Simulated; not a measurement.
Recipe of this trial structure of B5C: random cell by space group and Wyckoff sites (P-6m2, No. 187). Lengths were set from tabulated atomic sizes, so they are only a guess.

Space group P-6m2 (No. 187). a = 3.178 Å, b = 3.178 Å, c = 6.323 Å, α = 90.00°, β = 90.00°, γ = 120.00°
| atom | site | symmetry | x | y | z |
| --- | --- | --- | --- | --- | --- |
| B | 3k | mm2 | 0.4779 | 0.5221 | 0.5000 |
| B | 2h | 3m. | 0.3333 | 0.6667 | 0.6706 |
| C | 1b | -6m2 | 0.0000 | 0.0000 | 0.5000 |

Computed with DFT PBE, scalar-relativistic, plane waves, PAW. Cutoff 420 eV, Gaussian smearing, Γ-centred meshes. Cell and atoms relax first on a coarse mesh and then on a finer one. In between, the cell is made exact in the group found at 0.06 Å. In metals the finer mesh still leaves noise of several meV/atom or more. The steps can't lower the symmetry of their start. No spin polarisation in the relaxation; trial moments died out in a coarse test.

A guess keeps its type if space group and coordination stay and the shape of the cell changes little (axis ratios within about 15 %, angles within 6°); the volume may change.

Question: Will the relaxed cell still be of the starting type?

Answer: It doesn't keep its type. The symmetry stays P-6m2 (No. 187). The volume per atom shrinks by 4.3 %, from 9.2 to 8.8 Å³. The shortest distance goes from 1.34 Å (B–B) to 1.58 Å (B–B). The ratio c/a of the conventional cell changes by a factor of 0.58. Counting neighbours within 15 % of an atom's shortest distance, the start has B 3/4, C 6 and the end B 4/8, C 6. In detail, at the end B on a site of symmetry mm2 has 4 B at 1.78–1.79 Å, 2 C at 1.88 Å and 2 B at 1.96 Å; around B on a site of symmetry 3m lie 1 B at 1.58 Å and 3 B at 1.78 Å; C has 6 B at 1.88 Å.

```
B C
1.0
     3.75506    0.00000    0.00000
    -1.87753    3.25198    0.00000
     0.00000    0.00000    4.33389
B C
5 1
Cartesian
  2.8581 0.5178 2.1669
  1.8775 2.2163 2.1669
  0.8969 0.5178 2.1669
  1.8775 1.0840 3.5420
  1.8775 1.0840 0.7919
  0.0000 2.1680 2.1669
```

The last run used a 12×12×10 mesh (in the run's order of axes) for its 6-atom cell and Gaussian smearing of 0.10 eV. A structure relaxed within its symmetry needn't be a true minimum. Another cell of B5C relaxed alike, in Immm, lies 0.82 eV/atom lower, so this cell isn't the stable form at this level.

In counts of neighbours, a slash parts the counts of unlike sites.

Wall-clock times with 6 atoms in the input, where recorded: PBE single point (3 runs), 3.1 to 14 s each; PBE cell relaxation (3 runs), 64 s to 3.1 min each. They ran on one thread of Intel Xeon at 2.5 GHz (Skylake/Cascade Lake). Launch command: `dft run input.yaml --threads 1 --pin off --max-ram 2560MiB --backend cpu --events-out ev --progress --plain --runs-dir out`. This isn't a like-for-like benchmark. The hosts were shared, and the program was a development build.
